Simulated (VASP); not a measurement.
# Mg: self-consistent run

Mg, P-3m1 (no. 164), 2 atoms in the cell. B3LYP; PAW potentials Mg (PBE set).

The cell is changed on purpose: last atom moved by 0.05 Å along z, cell strained by -1.0% along z.

What the run is for: all.

## Input

INCAR.step1:
```
  ALGO = Normal
  EDIFF = 1E-5
  ENCUT = 550
  GGA = PE
  GGA_COMPAT = F
  ISIF = 2
  ISMEAR = 1
  LASPH = T
  LCHARG = F
  LREAL = F
  LWAVE = T
  NELM = 120
  PREC = Accurate
  SIGMA = 0.05
```

INCAR.step2:
```
  AEXX = 0.2
  AGGAC = 0.81
  AGGAX = 0.72
  ALDAC = 0.19
  ALGO = Normal
  EDIFF = 1E-6
  ENCUT = 550
  GGA = B3
  GGA_COMPAT = F
  HFRCUT = 0
  ISIF = 2
  ISMEAR = 1
  ISTART = 1
  LASPH = T
  LCHARG = F
  LHFCALC = T
  LREAL = F
  LWAVE = F
  NELM = 120
  PREC = Accurate
  PRECFOCK = Normal
  SIGMA = 0.05
```

KPOINTS:
```
Automatic mesh
0
Gamma
  8 8 6
  0 0 0
```

POSCAR:
```
Mg
1.0
    3.2093000000      0.0000000000      0.0000000000
   -1.6046500000      2.7793353284      0.0000000000
    0.0000000000      0.0000000000      5.1581970000
Mg
2
Direct
    0.6666666700      0.3333333300      0.7500000000
    0.3333333300      0.6666666700      0.2595963800
```

Commands (each step's output is kept before the next begins):
```
cat potpaw_PBE.64/Mg/POTCAR > POTCAR
cp INCAR.step1 INCAR
mpirun -np 1 vasp_std > vasp.out
cp INCAR.step2 INCAR
mpirun -np 1 vasp_std > vasp.out
```

## Result

- Pressure (GPa): 0.09
- Gap on the mesh (eV): 0.000
- Fermi level (eV): 2.894

The largest force is 0.110 eV/A.

VASP 6.6.1 took 1462 s on 1 core (Intel Xeon Platinum 8259CL @ 2.50GHz (Skylake/Cascade Lake)), a shared host.
